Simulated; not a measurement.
**BAs: a closer look at a trial structure**

The task, for BAs: see whether it has a gap, which orbitals make up the states near it and how charge is shared.

Program: an electronic-structure code. Level of theory: DFT PBE, scalar-relativistic, plane waves, PAW. These are calculated values, not measurements.

**1. The starting structure**

Symmetry: P4_2/mmc, No. 131, tetragonal system. The conventional cell has a = 3.280 Å, b = 3.280 Å, c = 10.782 Å, α = 90.00°, β = 90.00°, γ = 90.00°. Around B (site symmetry mmm) lie 4 As at 2.19 Å. B (site symmetry -4m2) has 4 As at 2.06 Å as nearest neighbours. As (site symmetry 2mm) is surrounded by 4 B at 2.06 to 2.19 Å.

Structure file:

```cif
data_structure
_symmetry_space_group_name_H-M 'P4_2/mmc'
_symmetry_Int_Tables_number 131
_cell_length_a 3.2802
_cell_length_b 3.2802
_cell_length_c 10.7822
_cell_angle_alpha 90.000
_cell_angle_beta 90.000
_cell_angle_gamma 90.000
_cell_volume 116.02
loop_
_atom_site_label
_atom_site_type_symbol
_atom_site_symmetry_multiplicity
_atom_site_Wyckoff_symbol
_atom_site_fract_x
_atom_site_fract_y
_atom_site_fract_z
_atom_site_occupancy
B1 B 2 a 0.00000 0.00000 0.50000 1
B2 B 2 f 0.50000 0.50000 0.75000 1
As1 As 4 i 0.50000 0.00000 0.36556 1
```

The cell was relaxed beforehand at this level, from a generated guess; it needn't be the stable form of this composition. At a tolerance of 0.05 Å it has space group P4_2/mmc (No. 131); it has 14.50 Å³/atom, an uncorrected energy of +0.56 eV/atom over the elements.

**2. Static run: bands, density of states and charges**

input.yaml reads:

```yaml
crystal:
  lattice:
    - [3.2802374806, 0.0, 0.0]
    - [0.0, 3.2802374806, 0.0]
    - [0.0, 0.0, 10.7821599]
  atoms:
    - { symbol: B, position: [0.0, 0.0, 0.5] }
    - { symbol: B, position: [0.0, 0.0, 0.0] }
    - { symbol: B, position: [0.5, 0.5, 0.75] }
    - { symbol: B, position: [0.5, 0.5, 0.25] }
    - { symbol: As, position: [0.5, 0.0, 0.3655558606] }
    - { symbol: As, position: [0.0, 0.5, 0.1344441394] }
    - { symbol: As, position: [0.5, 0.0, 0.6344441394] }
    - { symbol: As, position: [0.0, 0.5, 0.8655558606] }
basis:
  ecutwfc: 420
kpoints:
  mp_grid: { grid: [12, 12, 4] }
  band_path:
    path:
      - [[0.0, 0.0, 0.0], [0.0, 0.5, 0.0], [0.5, 0.5, 0.0], [0.0, 0.0, 0.0], [0.0, 0.0, 0.5], [0.0, 0.5, 0.5], [0.5, 0.5, 0.5], [0.0, 0.0, 0.5]]
      - [[0.0, 0.5, 0.0], [0.0, 0.5, 0.5]]
      - [[0.5, 0.5, 0.0], [0.5, 0.5, 0.5]]
    npoints: 14
hamiltonian:
  xc: pbe
scf:
  occupations: { method: gaussian, width: 0.1 }
  n_extra_bands: 20
output:
  forces: true
  stress: true
  eigenvalues: true
  populations: true
  dos: { projected: true, de: 0.02, nscf_kmesh: { grid: [15, 15, 5] } }
  bader: true
  write_density: true
  write_potential: true
  elf: true
  volumetric_format: npy
```

Started as:

```sh
$ dft run input.yaml --threads 1 --pin off --max-ram 2560MiB --backend cpu --events-out ev --progress --plain --runs-dir out
```

The program printed:

```text
Warning: RAYON_NUM_THREADS=1 ignored (pool sized by the plan → 1); use --threads N
scf.n_extra_bands = 20 over 36 filled bands (N_el = 72.0): the run solves 56 bands
Engine: dft, aarch64-unknown-linux-gnu
Pseudopotentials: kind: paw
Pseudopotential: B, paw, valence charge 3, recommended cutoff 420 eV (normal), B.paw
Pseudopotential: As, paw, valence charge 15, recommended cutoff 420 eV (normal), As.paw
Functional definition: PBE
  parameter kappa = 0.804
  parameter beta = 0.06672455060314922
  exchange = pbe_x(kappa = kappa, mu = beta*pi^2/3)
  correlation = pbe_c(beta = beta)
Crystal: 8 atoms, lattice volume = 116.016 Å³
Basis set: ecut = 420 eV, 2293 PW (Γ), exchange–correlation on 48×48×150 points (8 copies of the dense FFT grid, shifted against one another)
Bands: 56, of which v1, the nominal top of the filled ones, is band 36 counted from 1 (35 counted from 0)
Symmetry: 16 space group operations
Space group: P42/mmc (ITA 131), of the structure as read, at distance tolerance 4.9e-5 Å
k-points: 84 of 576
Non-local potential: B, projectors of the file, l = 0: 2, l = 1: 2, l = 2: 1
Non-local potential: As, projectors of the file, l = 0: 2, l = 1: 2, l = 2: 3, l = 3: 1
PAW form: soft (Blöchl's): semilocal exchange-correlation on the pseudo side does not see the compensation charge
PAW one-centre angular grid: B, 110 points (default); XC on 64 Gauss nodes
PAW one-centre angular grid: As, 590 points (default); XC on 64 Gauss nodes
Initial density: superposition of atomic densities (neutral atoms: chi_scale 0, normalization atom), corrected by the library's trained network
Initial wavefunctions: pseudopotential atomic-orbital guess
Functional: x = pbe(κ = 0.804, μ = 0.2195149727645171), c = pbe(β = 0.06672455060314922)
SCF iter   1: F=—  HF=-20043.746114 eV  |F-HF|=—  |Δ(HF+E_count)|=         —  Δρ=4.48e-3  dr2=3.28e-2  ethr=1.77e-3  ⟨swp⟩=5.0  Hψ=18051  notcnv=0  defer=290
preconditioner: auto → Kerker (q_TF=auto, 2.520 Å⁻¹)  [metal: Δε(μ)=0.020 eV  Ē_g=12.707 eV  σ=0.100 eV  W_gap=0.11  n_scr=28 (ndim 8)  ℏωp=19.5 eV  f_vac=0.000  D(μ)=2.48/eV (n_scr^D=10)]
SCF iter   2: F=—  HF=-20043.739538 eV  |F-HF|=—  |Δ(HF+E_count)|=   6.58e-3  Δρ=2.68e-3  dr2=1.29e-2  ethr=4.56e-5  ⟨swp⟩=1.0  Hψ=5460  notcnv=0  defer=458
SCF iter   3: F=—  HF=-20043.736758 eV  |F-HF|=—  |Δ(HF+E_count)|=   2.78e-3  Δρ=5.56e-4  dr2=5.64e-4  ethr=1.79e-5  ⟨swp⟩=2.0  Hψ=4941  notcnv=0  defer=458
SCF iter   4: F=—  HF=-20043.736813 eV  |F-HF|=—  |Δ(HF+E_count)|=   5.52e-5  Δρ=2.22e-4  dr2=8.53e-5  ethr=7.84e-7  ⟨swp⟩=3.0  Hψ=6881  notcnv=0  defer=458
SCF iter   5: F=—  HF=-20043.736847 eV  |F-HF|=—  |Δ(HF+E_count)|=   3.37e-5  Δρ=7.81e-5  dr2=1.13e-5  ethr=1.18e-7  ⟨swp⟩=2.0  Hψ=6653  notcnv=0  defer=458
SCF iter   6: F=—  HF=-20043.736845 eV  |F-HF|=—  |Δ(HF+E_count)|=   2.40e-6  Δρ=3.05e-5  dr2=1.65e-6  ethr=1.56e-8  ⟨swp⟩=2.0  Hψ=6658  notcnv=0  defer=458
SCF iter   7: F=—  HF=-20043.736845 eV  |F-HF|=—  |Δ(HF+E_count)|=   2.15e-7  Δρ=9.07e-6  dr2=2.10e-7  ethr=2.29e-9  ⟨swp⟩=2.0  Hψ=6641  notcnv=0  defer=458
SCF iter   8: F=-20043.736845 eV  HF=-20043.736845 eV  |F-HF|=1.01e-8  |Δ(HF+E_count)|=   1.90e-8  Δρ=3.11e-6  dr2=2.72e-8  ethr=1.39e-10  ⟨swp⟩=13.4  Hψ=29079  notcnv=0
SCF 1 converged in 8 iterations: F = -20043.736845 eV  dr2 = 2.72e-8
NSCF: frozen V_eff on 129 k-points
NSCF: frozen V_eff on 108 k-points
SCF converged after 8 iterations
Free energy (F): -20043.736845 eV
Harris-Foulkes:  -20043.736845 eV  (|F-HF|=1.01e-8)
Internal energy: -20043.724323 eV  (E = F + TS)
E sigma→0 (E₀):  -20043.730584 eV
Entropy (-TS):   -0.012522 eV (-1.565 meV/atom)
Fermi energy:    10.254649 eV
--- Per-component energies (eV) ---
  E_band       = -906.434909
  E_kinetic    = 596.421380
  E_local      = -7135.471183  (includes V_loc(G=0)·N_el)
  E_nonlocal   = -2631.620619
  E_hartree    = 3908.549506
  E_xc         = -441.809094
  E_vxc        = -465.278044  (∫ρ·V_xc dr)
  E_paw        = -7658.089816  (= ΣΔE_a)
  E_vpaw       = 912.415057  (= ΣTr[D̂ρ^β])
  E_aug_tail   = 0.000020  (compensation charges beyond the density's cutoff)
  E_ewald      = -6681.704517
  E_smearing   = -0.012522  (= −TS)
  E_closure    = 0.000000  (closes the sum)
  Σ components = -20043.736845   (vs F -20043.736845, Δ=0.00e0)
--- Forces (eV/Å), atoms counted from 1 ---
  atom   1  B      0.00000000     0.00000000     0.00000000
  atom   2  B      0.00000000     0.00000000     0.00000000
  atom   3  B      0.00000000     0.00000000     0.00000000
  atom   4  B      0.00000000     0.00000000    -0.00000000
  atom   5  As     0.00000000     0.00000000    -0.00954083
  atom   6  As     0.00000000     0.00000000     0.00954083
  atom   7  As     0.00000000     0.00000000     0.00954083
  atom   8  As     0.00000000     0.00000000    -0.00954083
  max |Σ_I F_I| component: 1.75e-16 eV/Å
--- Stress (GPa, compression-positive) ---
        0.013579       0.000000       0.000000
        0.000000       0.013579       0.000000
        0.000000       0.000000       0.027994
  P = ⅓ Tr σ = 0.0184 GPa (0.184 kbar)
--- Band table (eV; the first three rows and the last of 84) ---
  k-point 0: bands = ["-25.7928", "-25.7915", "-25.7846", "-25.7828", "-25.7790", "-25.7790", "-25.7689", "-25.7689", "-25.7385", "-25.7378", "-25.7362", "-25.7355", "-25.7318", "-25.7306", "-25.7300", "-25.7300", "-25.7228", "-25.7228", "-25.7141", "-25.7123", "-4.9593", "-4.0874", "-3.5878", "-1.4907", "1.0221", "4.8807", "5.3753", "7.0269", "7.0269", "7.8396", "7.8396", "8.5256", "8.5256", "9.2177", "12.0018", "12.0018", "12.0260", "12.0392", "12.0392", "12.5641", "12.9665", "12.9888", "13.1499", "13.5360", "15.8745", "16.5438", "16.5438", "16.8297", "17.3138", "17.3300", "17.6127", "17.6127", "19.3996", "20.1172", "20.3498", "20.3498"]
  k-point 1: bands = ["-25.7926", "-25.7917", "-25.7843", "-25.7830", "-25.7790", "-25.7790", "-25.7689", "-25.7689", "-25.7384", "-25.7379", "-25.7361", "-25.7356", "-25.7316", "-25.7308", "-25.7300", "-25.7300", "-25.7228", "-25.7228", "-25.7139", "-25.7126", "-4.8914", "-4.3700", "-3.1857", "-1.8468", "1.4969", "3.7641", "6.5046", "7.0828", "7.0828", "7.6397", "7.6397", "8.7746", "8.7746", "8.7810", "11.2076", "11.2076", "12.1653", "12.5898", "12.8450", "12.8589", "12.9567", "12.9567", "13.2955", "13.8750", "15.4617", "15.8260", "15.8260", "16.2094", "17.7164", "17.9295", "18.3441", "18.3441", "19.0207", "19.8639", "20.0782", "20.0782"]
  k-point 2: bands = ["-25.7922", "-25.7922", "-25.7836", "-25.7836", "-25.7790", "-25.7790", "-25.7689", "-25.7689", "-25.7382", "-25.7382", "-25.7358", "-25.7358", "-25.7312", "-25.7312", "-25.7300", "-25.7300", "-25.7229", "-25.7229", "-25.7132", "-25.7132", "-4.6901", "-4.6901", "-2.5245", "-2.5245", "2.5267", "2.5267", "7.1773", "7.1773", "7.4491", "7.4491", "7.7634", "7.7634", "9.0024", "9.0024", "10.8316", "10.8316", "12.4338", "12.4338", "12.7471", "12.7471", "13.5486", "13.5486", "13.8308", "13.8308", "15.2059", "15.2059", "15.4562", "15.4562", "18.2768", "18.2768", "19.0304", "19.0304", "19.1621", "19.1621", "19.5043", "19.5043"]
  k-point 83: bands = ["-25.7842", "-25.7842", "-25.7778", "-25.7778", "-25.7715", "-25.7715", "-25.7661", "-25.7661", "-25.7451", "-25.7451", "-25.7441", "-25.7441", "-25.7376", "-25.7376", "-25.7238", "-25.7238", "-25.7153", "-25.7153", "-25.6999", "-25.6999", "-1.3400", "-1.3400", "0.0824", "0.0824", "2.0752", "2.0752", "2.7135", "2.7135", "4.6753", "4.6753", "5.3582", "5.3582", "5.3968", "5.3968", "8.0731", "8.0731", "9.7259", "9.7259", "11.5637", "11.5637", "12.8109", "12.8109", "13.3154", "13.3154", "17.0081", "17.0081", "17.7614", "17.7614", "18.1635", "18.1635", "18.8468", "18.8468", "22.4158", "22.4158", "23.4484", "23.4484"]
--- Löwdin populations: 8 sites ---
  site symbol       q [e]
     0      B      3.5430
     1      B      3.5430
     2      B      3.6184
     3      B      3.6184
     4     As     14.3660
     5     As     14.3660
     6     As     14.3660
     7     As     14.3660
  spilling = 0.002963 (of n_electrons = 72.000000)
--- Bader charges: 8 sites ---
  site symbol  charge [e]  shift [e]
     0      B     -0.0682     0.0079
     1      B     -0.0682     0.0079
     2      B      0.0447     0.0152
     3      B      0.0447     0.0152
     4     As      0.0118     0.0115
     5     As      0.0117     0.0115
     6     As      0.0118     0.0115
     7     As      0.0117     0.0115
  estimated error of the sums over rays = 3.7e-4 e
```

It took 2.4 min on 1 thread of Arm Neoverse V2, shared host; peak memory 0.75 GiB.

Site by site:

| atom | Löwdin electrons | Bader charge (e) | Bader volume (Å³) |
| --- | --- | --- | --- |
| B1 | 3.54 | -0.07 | 12.2 |
| B2 | 3.54 | -0.07 | 12.2 |
| B3 | 3.62 | +0.04 | 9.2 |
| B4 | 3.62 | +0.04 | 9.2 |
| As5 | 14.37 | +0.01 | 18.3 |
| As6 | 14.37 | +0.01 | 18.3 |
| As7 | 14.37 | +0.01 | 18.3 |
| As8 | 14.37 | +0.01 | 18.3 |

The Löwdin counts miss 0.21 of the 72 electrons, which the atomic orbitals do not span, so they are no charges.

bands.tsv at the labelled points (eV, zero at the Fermi level; the bands nearest the Fermi level):

| point | band 33 | band 34 | band 35 | band 36 | band 37 | band 38 | band 39 | band 40 |
| --- | --- | --- | --- | --- | --- | --- | --- | --- |
| Γ | -1.73 | -1.04 | 1.75 | 1.75 | 1.77 | 1.78 | 1.78 | 2.31 |
| X | -1.56 | -1.33 | -0.91 | -0.61 | 0.84 | 1.88 | 2.57 | 3.86 |
| M | -4.56 | -4.28 | -1.70 | -1.70 | -1.25 | -1.25 | 0.14 | 1.57 |
| Γ | -1.73 | -1.04 | 1.75 | 1.75 | 1.77 | 1.78 | 1.78 | 2.31 |
| Z | -1.25 | -1.25 | 0.58 | 0.58 | 2.18 | 2.18 | 2.49 | 2.49 |
| R | -1.80 | -1.55 | -1.33 | 0.78 | 1.85 | 2.06 | 2.62 | 2.67 |
| A | -4.86 | -4.86 | -2.18 | -2.18 | -0.53 | -0.53 | 1.31 | 1.31 |
| Z | -1.25 | -1.25 | 0.58 | 0.58 | 2.18 | 2.18 | 2.49 | 2.49 |
| X | -1.56 | -1.33 | -0.91 | -0.61 | 0.84 | 1.88 | 2.57 | 3.86 |
| R | -1.80 | -1.55 | -1.33 | 0.78 | 1.85 | 2.06 | 2.62 | 2.67 |
| M | -4.56 | -4.28 | -1.70 | -1.70 | -1.25 | -1.25 | 0.14 | 1.57 |
| A | -4.86 | -4.86 | -2.18 | -2.18 | -0.53 | -0.53 | 1.31 | 1.31 |

Counts of states by energy window (eV from the Fermi level), total and by projection:

| from | to | total | B 2s | B 2p | As 4s | As 4p |
| --- | --- | --- | --- | --- | --- | --- |
| -8 | -7 | 2.50 | 0.69 | 0.40 | 0.19 | 1.21 |
| -7 | -6 | 2.06 | 0.46 | 0.48 | 0.17 | 0.95 |
| -6 | -5 | 2.55 | 0.20 | 0.91 | 0.12 | 1.29 |
| -5 | -4 | 3.87 | 0.21 | 1.56 | 0.13 | 1.95 |
| -4 | -3 | 3.19 | 0.16 | 1.41 | 0.08 | 1.51 |
| -3 | -2 | 2.83 | 0.10 | 1.33 | 0.07 | 1.31 |
| -2 | -1 | 2.68 | 0.11 | 1.24 | 0.20 | 1.10 |
| -1 | 0 | 2.27 | 0.13 | 1.19 | 0.18 | 0.73 |
| 0 | 1 | 2.01 | 0.12 | 1.02 | 0.11 | 0.70 |
| 1 | 2 | 2.03 | 0.24 | 0.77 | 0.08 | 0.84 |
| 2 | 3 | 2.77 | 0.59 | 0.92 | 0.17 | 0.83 |
| 3 | 4 | 3.06 | 0.73 | 0.78 | 0.30 | 0.84 |
| 4 | 5 | 4.15 | 0.49 | 1.47 | 0.38 | 1.07 |
| 5 | 6 | 4.76 | 0.34 | 1.73 | 0.35 | 1.41 |

Below -8 eV lie 50 or so more states.

Density in a lattice plane of the grid's cell (edges 3.28 and 10.78 Å, at 0.000 of the third edge), which holds B and As.

Ten even steps from ' ' (0.04 e/Å³) to '@' (25.76 e/Å³):
```
                
                
                
                
                
                
      --@@--    
      ..==..    
                
                
                
      ..==..    
      --@@--    
                
                
                
                
                
                
                
```
Columns run along the first of these edges and rows up along the second, over one cell in 8 and 20 even steps from the bottom left corner. Atoms in the plane (fractional): B at (0.00, 0.50), B at (0.00, 0.00), As at (0.50, 0.37), As at (0.50, 0.63).

ELF in the same plane.

Ten even steps from ' ' (0.02) to '@' (0.80):
```
++##**==::==**##
**++--..  ..--++
....          ..
                
    ::--==--::  
  ::++******++::
..==**--::--**==
**%%%%++--++%%%%
++@@@@##**##@@@@
  --%%==..==%%--
++@@@@##**##@@@@
**%%%%++--++%%%%
..==**--::--**==
  ::++******++::
    ::--==--::  
                
....          ..
**++--..  ..--++
++##**==::==**##
  ..##++--++##..
```
Columns run along the first of these edges and rows up along the second, over one cell in 8 and 20 even steps from the bottom left corner. Atoms in the plane (fractional): B at (0.00, 0.50), B at (0.00, 0.00), As at (0.50, 0.37), As at (0.50, 0.63).

Both are smooth fields of the valence electrons: close to the nuclei they are not physical.

The highest ELF values outside the cores: 0.88 on the B–As line, 0.8 Å from B.

**3. What came out**

```
                 quantity                         value
                      gap                  none (metal)
states at the Fermi level          2.53 per eV per cell
            Bader charges  B -0.07 to +0.04, As +0.01 e
```

**Reading.** It comes out metallic. Of the projected weight within 0.25 eV of the Fermi level, the largest part is B 2p (53 %) and As 4p (34 %). Charge transfer between the atoms is small (Bader charges up to 0.1 e).
